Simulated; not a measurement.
# Reading a calculation: Ce2O2S-type Gd2SeO2

**The experiment.** The Crystallography Open Database holds a cell as deposited of trigonal Gd2SeO2 (space group P-3m1), temperature not stated (1960): a, c = 3.873, 6.854 Å, 17.81 Å³/atom.

Computed with an electronic-structure code (plane waves, PAW, 420 eV cutoff): PBE, scalar-relativistic, collinear spin, Γ-centred 8×4×4 mesh, 0.05 eV Gaussian smearing. The datasets are the program's generated set soft_2.

The start was a prototype's sites filled with these elements; the Crystallography Open Database holds the compound in this structure.

The relaxed structure (symmetry read at 0.01 Å). Symmetry: P-3m1, No. 164, trigonal system. The conventional cell has a = 3.903 Å, b = 3.903 Å, c = 6.911 Å, α = 90.00°, β = 90.00°, γ = 120.00°. Around Gd (site symmetry 3m) lie 4 O at 2.32 to 2.33 Å. O (site symmetry 3m) has 4 Gd at 2.32 to 2.33 Å as nearest neighbours. Around Se (site symmetry -3m) lie 6 Gd at 3.02 Å and 6 O at 3.43 Å. (Neighbours are counted to 15 % beyond the shortest distance.)

Q: Should it be a metal or an insulator?

A: Formal charges Gd³⁺, O²⁻, Se²⁻ leave Gd³⁺ with an open 4f⁷ shell. A part-filled shell gives a gap only if something splits it: here on each such atom exchange fills one spin channel and leaves the other empty, so the half-filled shell acts almost as a closed one, and the gap is 1.68 eV.

Q: What kind of gap is it?

A: It is indirect: 1.68 eV, against 1.77 eV for the smallest direct gap. Within 0.6 eV of the edges the projected states are 76 % Se 4p at the top of the valence band and 96 % Gd 4f at the bottom of the conduction band. Without a U the empty f levels lie too low, so this edge is partly the functional's doing; with a U it could pass to the Gd d band and the gap widen.

Q: What moment should the f shell carry?

A: Hund's first rule gives Gd³⁺ with 7 f electrons 7 unpaired spins, a spin moment of 7 μB; the run has 6.79 μB on Gd (atomic spheres) and 7.13 f electrons on orthogonalised orbitals. The moment is close to the ion's, so in this run the shell is localised and nearly fully polarised.

Q: How stiff is it, in energy terms?

A: B0·V0 = 102.9 GPa × 18.24 Å³ = 11.72 eV/atom sets the scale: near the minimum ΔE ≈ ½ B0 V0 x², with x = V/V0 − 1, and a pressure of 1.0 GPa squeezes the volume by about 1 %. At the ends of the curve: x = −5.5 % predicts 17.7 meV/atom and the run gives 19.7; x = +10.0 % predicts 58.6 meV/atom and the run gives 49.0. Compression costs more and expansion less than the parabola says, since the crystal stiffens as it shrinks; B0′ measures that.

All results together:

| Item | Value |
| --- | --- |
| Volume | 18.24 Å³/atom |
| Band gap | 1.68 eV |
| Smallest direct gap | 1.77 eV (over both spins) |
| Magnetic state | antiferromagnetic |
| Site spin moments | Gd 6.79, -6.79 μB |
| Spin moment of the cell | 0.00 μB |
| f electrons (orthogonalised atomic orbitals) | Gd 7.13 |
| Formation energy from the elements (0 K, uncorrected) | -3.06 eV/atom |
| Bulk modulus (Birch–Murnaghan) | 103 GPa |
| Pressure derivative B0′ | 4.6 |

**Comparison.** The computed cell (3.903, 6.911 Å, 18.24 Å³/atom) differs from the database's by +2.5 % in volume, about +0.8 % in length. PBE usually overestimates volumes by a few per cent.

Semilocal functionals without a U place occupied f levels too high and empty ones too low, so gaps that touch them come out too small. No spin–orbit coupling, a notable omission for heavy elements. The run wasn't fully tested for a lower electronic state. Site moments are of spin, integrated over atomic spheres.

Run times: 8 of the runs behind this (inputs of 10 atoms) took 2.2 to 3.2 min of wall time each (median 2.6 min), on 4 threads of Arm Neoverse V1. Launch command: `dft run input.yaml --threads 4 --pin off --max-ram 8192MiB --backend cpu --events-out ev --progress --plain --runs-dir out`. The hosts were shared with other jobs. The program was a development build.
